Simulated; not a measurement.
All numbers below come from DFT PBE, scalar-relativistic, plane waves, PAW. All cells share a 420 eV cutoff and Γ-centred k meshes spaced at most about 0.3 Å⁻¹ (about 0.25 or finer for metals, 2π included). Collinear spin in cells that started with moments and kept them past the coarse steps, no spin elsewhere.

Each of these unrelaxed guesses is relaxed in cell and atoms within its symmetry. A guess keeps its type if space group and coordination stay and the shape of the cell changes little (axis ratios within about 15 %, angles within 6°); the volume may change.

1. CrB2RuN (collinear spin from parallel moments)

Space group P4/mmm (No. 123). a = 3.981 Å, b = 3.981 Å, c = 3.723 Å, α = 90.00°, β = 90.00°, γ = 90.00°
```
atom  site  symmetry       x       y       z
  Cr    1a     4/mmm  0.0000  0.0000  0.0000
   B    2f      mmm. 0.0000  0.5000  0.0000
  Ru    1d     4/mmm  0.5000  0.5000  0.5000
   N    1b     4/mmm  0.0000  0.0000  0.5000
```

2. Sc2Al3N5

Space group I4/mmm (No. 139). a = 3.369 Å, b = 3.369 Å, c = 23.822 Å, α = 90.00°, β = 90.00°, γ = 90.00°
| atom | site | symmetry | x | y | z |
| --- | --- | --- | --- | --- | --- |
| Sc | 4e | 4mm | 0.5000 | 0.5000 | 0.1000 |
| Al | 2a | 4/mmm | 0.0000 | 0.0000 | 0.0000 |
| Al | 4e | 4mm | 0.0000 | 0.0000 | 0.2000 |
| N | 4e | 4mm | 0.0000 | 0.0000 | 0.1000 |
| N | 4e | 4mm | 0.5000 | 0.5000 | 0.2000 |
| N | 2b | 4/mmm | 0.5000 | 0.5000 | 0.0000 |

3. SrFeTe2 (collinear spin from parallel moments)

Space group P6/mmm (No. 191). a = 4.842 Å, b = 4.842 Å, c = 5.084 Å, α = 90.00°, β = 90.00°, γ = 120.00°
| atom | site | symmetry | x | y | z |
| --- | --- | --- | --- | --- | --- |
| Sr | 1b | 6/mmm | 0.0000 | 0.0000 | 0.5000 |
| Fe | 1a | 6/mmm | 0.0000 | 0.0000 | 0.0000 |
| Te | 2c | -6m2 | 0.3333 | 0.6667 | 0.0000 |

4. CsYB

Space group R-3m:H (No. 166). a = 4.154 Å, b = 4.154 Å, c = 31.100 Å, α = 90.00°, β = 90.00°, γ = 120.00°
```tsv
atom	site	symmetry	x	y	z
Cs	6c	3m	0.0000	0.0000	0.1369
Y	6c	3m	0.0000	0.0000	0.2168
B	6c	3m	0.3333	0.6667	0.0556
```

5. Si5Mo

Space group R-3m:H (No. 166). a = 7.105 Å, b = 7.105 Å, c = 14.255 Å, α = 90.00°, β = 90.00°, γ = 120.00°
| atom | site | symmetry | x | y | z |
| --- | --- | --- | --- | --- | --- |
| Si | 9d | .2/m | 0.1667 | 0.3333 | 0.8333 |
| Si | 6c | 3m | 0.3333 | 0.6667 | 0.7872 |
| Mo | 3a | -3m | 0.0000 | 0.0000 | 0.0000 |

Question: Which guesses survive the relaxation?

Answer: Guesses 1, 2 and 3 keep their type.

| guess | kept | start group | end group | V start (Å³/atom) | V end | b/a and c/a, end over start | nearest neighbours start | nearest neighbours end |
| --- | --- | --- | --- | --- | --- | --- | --- | --- |
| 1 | yes | P4/mmm | P4/mmm | 11.8 | 10.8 | 1.00, 0.97 | B 2, Cr 6, N 2, Ru 12 | B 2, Cr 6, N 2, Ru 12 |
| 2 | yes | I4/mmm | I4/mmm | 13.5 | 9.8 | 1.00, 0.99 | Al 6, N 6, Sc 6 | Al 6, N 6, Sc 6 |
| 3 | yes | P6/mmm | P6/mmm | 25.8 | 32.0 | 1.00, 0.97 | Fe 8, Sr 2, Te 6 | Fe 8, Sr 2, Te 6 |
| 4 | no | R-3m | R-3m | 25.8 | 38.2 | 1.00, 1.25 | B 6, Cs 4, Y 4 | B 4, Cs 6, Y 4 |
| 5 | no | R-3m | R-3m | 34.6 | 19.3 | 1.00, 0.46 | Mo 2, Si 1/2 | Mo 8, Si 2/4 |

Neighbours count within 15 % of an atom's shortest distance; end groups are read at 0.02 Å (0.05 Å in metals).

Spin–orbit coupling, which can matter for Te, is left out. A magnetic state wasn't ruled out in cells without spin, among them CsYB R-3m. Another magnetic order may lie lower. Cells relaxed within their symmetry can be saddle points.

In counts of neighbours, a slash parts the counts of unlike sites.

Time and hardware: 5 of the runs behind this (PBE cell relaxation; inputs of 4 to 10 atoms) took 63 s to 8.1 min of wall time each (median 5.5 min), on 1 to 4 threads of various Arm Neoverse and Intel Xeon processors. Launch command of the longest: `dft run input.yaml --threads 1 --pin off --max-ram 2560MiB --backend cpu --events-out ev --progress --plain --runs-dir out`. The hosts were shared, and the program was a development build.
